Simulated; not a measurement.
**GdGa2 (AlB2 type): zero-pressure volume and bulk modulus with PBEsol + D3(BJ)**

An exercise on one series of results from a longer session: the logs are not shown, and one member is left open.

Program: an electronic-structure code. Level of theory: DFT PBEsol + D3(BJ) with U = 6 eV on Gd 4f, scalar-relativistic, plane waves, PAW. These are calculated values, not measurements.

4 further runs of the same task are left out: 1 for a known fault of the program, 1 that didn't finish, 2 set aside as unsound or not needed.

### The starting structure

It takes space group P6/mmm (No. 191, hexagonal). Conventional cell: a = 4.218 Å, b = 4.218 Å, c = 4.146 Å, α = 90.00°, β = 90.00°, γ = 120.00°. Gd (site symmetry 6/mmm) has 12 Ga at 3.20 Å as nearest neighbours. Around Ga (site symmetry -6m2) lie 3 Ga at 2.44 Å.

Structure file:

```cif
data_structure
_symmetry_space_group_name_H-M 'P6/mmm'
_symmetry_Int_Tables_number 191
_cell_length_a 4.2184
_cell_length_b 4.2184
_cell_length_c 4.1460
_cell_angle_alpha 90.000
_cell_angle_beta 90.000
_cell_angle_gamma 120.000
_cell_volume 63.89
loop_
_atom_site_label
_atom_site_type_symbol
_atom_site_symmetry_multiplicity
_atom_site_Wyckoff_symbol
_atom_site_fract_x
_atom_site_fract_y
_atom_site_fract_z
_atom_site_occupancy
Gd1 Gd 1 a 0.00000 0.00000 0.00000 1
Ga1 Ga 2 d 0.33333 0.66667 0.50000 1
```

At PBE+U (U_eff = 6 eV on Gd 4f), an earlier run found 1.34 GPa for this cell of 21.298 Å³/atom (8×8×6 mesh), a metal on this mesh, moments in the atoms' spheres Gd 7.15 μB.

The first run:

File input.yaml:

```yaml
crystal:
  lattice:
    - [4.2184076771, 0.0, 0.0]
    - [-2.1092038385, 3.6532482119, 0.0]
    - [0.0, 0.0, 4.1460096556]
  atoms:
    - { symbol: Gd, position: [0.0, 0.0, 0.0], spin: 7.86 }
    - { symbol: Ga, position: [0.3333333333, 0.6666666667, 0.5] }
    - { symbol: Ga, position: [0.6666666667, 0.3333333333, 0.5] }
basis:
  ecutwfc: 420
  ecutrho_ratio: 4
kpoints:
  mp_grid: { grid: [8, 8, 6] }
hamiltonian:
  xc: pbesol
  dispersion: d3bj
  hubbard: { sites: [{ species: Gd, l: f, u_eff: 6.0 }] }
scf:
  occupations: { method: gaussian, width: 0.05 }
  lower_state_search: "off"
output:
  forces: true
  stress: true
  eigenvalues: true
  populations: true
magnetization:
  spin_polarized: true
relax:
  f_tol: 0.02
  max_steps: 40
  cell: { stress_tol: 0.2, fix: [volume] }
checkpoint:
  read: start.run
  write: ck
  compress: false
  write_wavefunctions: false
  write_every: 100000
```

start.run holds the state of a PBE+U run on this cell.

Launch:

```bash
dft run input.yaml --threads 4 --pin off --max-ram 6144MiB --backend cpu --events-out ev --progress --plain --runs-dir out
```

Among the steps run: At the given cell; Stepping to 20.537 Å³/atom; Stepping to 19.820 Å³/atom; Stepping to 19.784 Å³/atom; Stepping to 18.795 Å³/atom; Stepping to 19.724 Å³/atom; Stepping to 19.746 Å³/atom; Volume × 0.98 of the new zero; Volume × 1.02 of the new zero; Volume × 0.96 of the new zero; Volume × 1.04 of the new zero.

One of the session's tables, all rows but one given; the rest of the session is left out.

It belongs to the step «Energy and pressure against volume». 

```
volume (Å³/atom)  energy (meV/atom)  pressure (GPa)
          18.956               5.49            2.14
          19.351               1.82            1.55
          19.746               0.00           -0.04
          20.141                  ?               ?
          20.535               7.53           -2.95
```

Q: Estimate the row for volume (Å³/atom) = 20.141 from the others.

Worked estimate for «energy (meV/atom)». A straight line through the neighbours (19.746, 0.00) and (20.535, 7.53) gives 0.00 + (7.53 − 0.00) × (20.141 − 19.746) / (20.535 − 19.746) = 3.77; a parabola fitted to 3 rows on both sides gives 1.91.

The run gave: energy (meV/atom): 1.98; pressure (GPa): -1.54. In «energy (meV/atom)» the line misses by +1.79 and the parabola by -0.07.

Limits of these values: Warnings in the runs' records: filled band counts differ across k points.

Run times: 12 of the runs behind this (inputs of 3 atoms) took 8.4 to 20 s of wall time each (median 13 s), on 4 threads of Arm Neoverse V1. For example: PBE+U fixed-volume relaxation, 14 s. The hosts were shared with other jobs. The program was a development build.
